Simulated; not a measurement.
input.yaml

```yaml
crystal:
  lattice:
    - [4.3342820521, 0.0, 0.0]
    - [-2.167141026, 3.7535983643, 0.0]
    - [0.0, 0.0, 2.67343959]
  atoms:
    - { symbol: Ir, position: [0.0, 0.0, 0.0] }
    - { symbol: Ir, position: [0.3333333333, 0.6666666667, 0.5] }
    - { symbol: Ir, position: [0.6666666667, 0.3333333333, 0.5] }
hamiltonian:
  xc: pbesol
  pseudopotentials:
    kind: paw
    paw:
      Ir: "pseudopotentials/Ir.paw"
basis:
  ecutwfc: 420
  fft_grid_basis: typed
kpoints:
  mp_grid: { grid: [11, 11, 15], shift: [0, 0, 0] }
magnetization:
  spin_polarized: false
scf:
  occupations: { method: fermi_dirac, width: 0.1 }
output:
  stress: true
  write_density: true
  write_potential: true
  elf: true
  volumetric_format: npy
```

and its output:

```
Warning: the record states the generating functional pbe (its physics header spells it `PBE`), which answers neither for hamiltonian.xc's functional nor for the pbesol family's — results may be inconsistent (PPs are generated against a specific XC)
Engine: dft, aarch64-unknown-linux-gnu
Pseudopotentials: kind: paw
Pseudopotential: Ir, paw, valence charge 17, recommended cutoff 420 eV (normal) 
Functional definition: PBEsol
  exchange = pbesol_x
  correlation = pbesol_c
Crystal: 3 atoms, lattice volume = 43.495 Å³
Basis set: ecut = 420 eV, 903 PW (Γ)
Bands: 31, of which v1, the nominal top of the filled ones, is band 26 counted from 1 (25 counted from 0)
Symmetry: 24 space group operations
Space group: P6/mmm (ITA 191), of the structure as read, at distance tolerance 3.5e-5 Å
k-points: 128 of 1815
Non-local potential: Ir, projectors of the file, l = 0: 3, l = 1: 2, l = 2: 2, l = 3: 1
PAW form: soft (Blöchl's): semilocal exchange-correlation on the pseudo side does not see the compensation charge
PAW frozen core: Ir, regenerated for the run's functional, and the local potential with it (the file was generated under x = pbe(κ = 0.804, μ = 0.2195149727645171), c = pbe(β = 0.06672455060314922))
PAW one-centre angular grid: Ir, 590 points (default); XC on 64 Gauss nodes
Initial density: superposition of atomic densities (neutral atoms: chi_scale 0, normalization atom), corrected by the library's trained network
Initial wavefunctions: pseudopotential atomic-orbital guess
Functional: x = pbesol(κ = 0.804, μ = 0.12345679012345678), c = pbesol(β = 0.046)
SCF iter   1: F=—  HF=-35396.103477 eV  |F-HF|=—  |Δ(HF+E_count)|=         —  Δρ=1.12e-2  dr2=4.82e-2  ethr=1.77e-3  ⟨swp⟩=4.9  Hψ=13462  notcnv=0
SCF iter   2: F=—  HF=-35396.102318 eV  |F-HF|=—  |Δ(HF+E_count)|=   1.16e-3  Δρ=7.08e-3  dr2=2.59e-2  ethr=9.45e-5  ⟨swp⟩=1.0  Hψ=4992  notcnv=0
SCF iter   3: F=—  HF=-35396.099863 eV  |F-HF|=—  |Δ(HF+E_count)|=   2.46e-3  Δρ=7.92e-4  dr2=3.54e-4  ethr=5.08e-5  ⟨swp⟩=1.1  Hψ=3981  notcnv=0
SCF iter   4: F=—  HF=-35396.099846 eV  |F-HF|=—  |Δ(HF+E_count)|=   1.75e-5  Δρ=2.93e-4  dr2=2.90e-5  ethr=6.95e-7  ⟨swp⟩=2.0  Hψ=5516  notcnv=0
SCF iter   5: F=—  HF=-35396.099835 eV  |F-HF|=—  |Δ(HF+E_count)|=   1.13e-5  Δρ=4.28e-5  dr2=4.10e-7  ethr=5.68e-8  ⟨swp⟩=2.0  Hψ=5710  notcnv=0
SCF iter   6: F=-35396.099834 eV  HF=-35396.099834 eV  |F-HF|=3.79e-9  |Δ(HF+E_count)|=   9.31e-8  Δρ=7.89e-6  dr2=1.12e-8  ethr=1.96e-10  ⟨swp⟩=8.2  Hψ=24651  notcnv=0
SCF 1 converged in 6 iterations: F = -35396.099834 eV  dr2 = 1.12e-8
SCF converged after 6 iterations
Free energy (F): -35396.099834 eV
Harris-Foulkes:  -35396.099834 eV  (|F-HF|=3.79e-9)
Internal energy: -35395.952742 eV  (E = F + TS)
E sigma→0 (E₀):  -35396.026288 eV
Entropy (-TS):   -0.147093 eV (-49.031 meV/atom)
Fermi energy:    24.865697 eV
--- Per-component energies (eV) ---
  E_band       = -289.143565
  E_kinetic    = 1869.467549
  E_local      = -3312.201568  (includes V_loc(G=0)·N_el)
  E_nonlocal   = 228.640619
  E_hartree    = 1263.567556
  E_xc         = -798.792508
  E_vxc        = -898.144127  (∫ρ·V_xc dr)
  E_paw        = -27266.559590  (= ΣΔE_a)
  E_vpaw       = -704.044077  (= ΣTr[D̂ρ^β])
  E_aug_tail   = 0.000191  (compensation charges beyond the density's cutoff)
  E_ewald      = -7380.870845
  E_core_change = 0.795854  (= ΣΔE_core)
  E_smearing   = -0.147093  (= −TS)
  E_closure    = -0.000000  (closes the sum)
  Σ components = -35396.099834   (vs F -35396.099834, Δ=0.00e0)
--- Stress (GPa, compression-positive) ---
        0.127166       0.000000       0.000000
        0.000000       0.127166       0.000000
        0.000000       0.000000      -0.322662
  P = ⅓ Tr σ = -0.0228 GPa (-0.228 kbar)
--- Band table (eV; the first three rows and the last of 128) ---
  k-point 0: bands = ["-67.9334", "-67.8308", "-67.7909", "-25.1465", "-25.1465", "-24.7541", "-24.7541", "-24.5239", "-24.3712", "-24.3712", "-24.3485", "-24.2789", "13.9509", "17.6673", "19.9763", "20.2760", "20.2760", "20.2821", "20.2821", "20.7858", "21.7765", "21.7765", "22.7837", "22.7837", "22.8355", "22.8355", "26.0788", "26.0788", "30.8986", "32.2095", "33.3760"]
  k-point 1: bands = ["-67.9321", "-67.8296", "-67.7899", "-25.1441", "-25.1441", "-24.7481", "-24.7481", "-24.5437", "-24.3733", "-24.3733", "-24.3724", "-24.2994", "14.0825", "17.8144", "20.1564", "20.1564", "20.1707", "20.1707", "20.1821", "20.9271", "21.6595", "21.6595", "22.8327", "22.8327", "22.9899", "22.9899", "25.9911", "25.9911", "30.8398", "32.2357", "33.4972"]
  k-point 2: bands = ["-67.9282", "-67.8264", "-67.7871", "-25.1375", "-25.1375", "-24.7309", "-24.7309", "-24.5994", "-24.4396", "-24.3796", "-24.3796", "-24.3571", "14.4634", "18.2294", "19.7960", "19.7960", "19.8895", "19.8895", "20.7889", "21.3538", "21.5258", "21.5258", "22.7979", "22.7979", "23.3905", "23.3905", "25.7879", "25.7879", "30.6661", "32.3106", "33.7017"]
  k-point 127: bands = ["-67.8586", "-67.8486", "-67.7685", "-25.2554", "-24.8855", "-24.8750", "-24.8510", "-24.8051", "-24.7495", "-24.5153", "-24.4978", "-24.4063", "17.3049", "18.4071", "18.7843", "19.2513", "19.5581", "19.8920", "20.3225", "21.0752", "21.9441", "21.9604", "23.3228", "25.2134", "25.5790", "25.9356", "26.4047", "26.8888", "28.9714", "30.0678", "31.4965"]
```

The PBEsol equation of state behind this (3 atoms in its input) needed 7.7 s on 2 threads (processor not recorded). The program was a development build.
